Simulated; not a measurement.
The calculation used an electronic-structure code, DFT PBE, scalar-relativistic, plane waves, PAW. Settings: cutoff 420 eV, Γ-centred meshes spaced at most about 0.3 Å⁻¹, and about 0.25 Å⁻¹ or finer for metals (2π included), Gaussian smearing. No spin polarisation.

Temperature and zero-point effects are left out.

Two forms of TaAl₃O were relaxed alike.

A.

```xyz
5
Lattice="2.5428 1.4681 4.5676 -2.5428 1.4681 4.5676 0.0000 -2.9362 4.5676" Properties=species:S:1:pos:R:3 pbc="T T T"
Ta    0.0000    0.0000    0.0000
Al    0.0000   -1.4681    2.2838
Al    1.2714    0.7340    2.2838
Al   -1.2714    0.7340    2.2838
O     0.0000    0.0000    6.8513
```

B.

```xyz
5
Lattice="4.0993 0.0000 0.0000 0.0000 4.0993 0.0000 0.0000 0.0000 4.0993" Properties=species:S:1:pos:R:3 pbc="T T T"
Ta    2.0497    2.0497    2.0497
Al    0.0000    0.0000    2.0497
Al    2.0497    0.0000    0.0000
Al    0.0000    2.0497    0.0000
O     0.0000    0.0000    0.0000
```

Problem. Which form is favoured at zero pressure, and by what margin per atom?

Solution. B is lower, by 1.35 eV/atom. A has space group R-3m (No. 166), 20.5 Å³/atom and no gap on its mesh; B has the antiperovskite type, space group Pm-3m (No. 221), 13.8 Å³/atom and no gap. Counting Al or Ta atoms around O (for each partner element, those within 1.25 times its shortest distance or 1.15 times the sum of covalent radii, where it is the nearest in units of that sum or under 1.3; the shortest distance is added where it exceeds 1.18 times the sum of covalent radii), A has O 6 from 2.5 Å and B has O 6. The denser one is the lower, and pressure would at first widen the difference. Both come from invented guesses. Shaken at random and relaxed again, B came back.

Spin–orbit coupling, which can matter for Ta, is left out. Cells without such a test can be saddle points.
